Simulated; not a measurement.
# Notes on AgWO₄

```
Ag W O
1.0
     4.74683    0.00000    0.00000
     0.00000    5.74614    0.00000
    -0.08102    0.00000    4.99095
Ag W O
2 2 8
Direct
  0.50000 0.67500 0.25000
  0.50000 0.32500 0.75000
  0.00000 0.18180 0.25000
  0.00000 0.81820 0.75000
  0.22000 0.10600 0.93500
  0.78000 0.10600 0.56500
  0.78000 0.89400 0.06500
  0.22000 0.89400 0.43500
  0.25500 0.37700 0.40100
  0.74500 0.37700 0.09900
  0.74500 0.62300 0.59900
  0.25500 0.62300 0.90100
```

The numbers come from plane-wave PAW DFT: PBE, no spin polarisation, 420 eV, 5×5×5 Γ-centred k points, fermi-dirac occupations (width 0.1 eV). Nothing was relaxed.

Describe some of the short contacts.

W–O at 1.81 Å: least valence density 1.42 e/Å³ and ELF 0.32 there. Ag–O at 2.06 Å: least valence density 0.67 e/Å³ and ELF 0.17 there. These are pseudo-fields; inside the PAW spheres they differ from the all-electron ones.

Is there a gap?

It is a metal, with about 6 states/eV a cell as the mean within 0.25 eV of the Fermi level, mostly O p (46 %) and Ag d (43 %).

What does the stress say?

The pressure is 13.8 GPa (compression positive), so with the atoms held at these fractions the cell would first expand; the forces are large, so a full relaxation may end otherwise. The principal stresses 11.5, 14.3, 15.6 GPa differ, so its shape would change too.

Give the Bader charges.

Bader charges in e: Ag +1.15, W +2.88, O -1.06 to -0.95. In the mean W gives up most and O takes most.

Origin: a known structure type with other elements, at an estimated volume, so it need not be a known compound. Caveats: many states at the Fermi level without spin polarisation, so a magnetic state may lie lower; atoms or cell far from equilibrium.

The run behind this (12 atoms in its input) took 2.2 min of wall time on one thread (processor not recorded). The program was a development build.
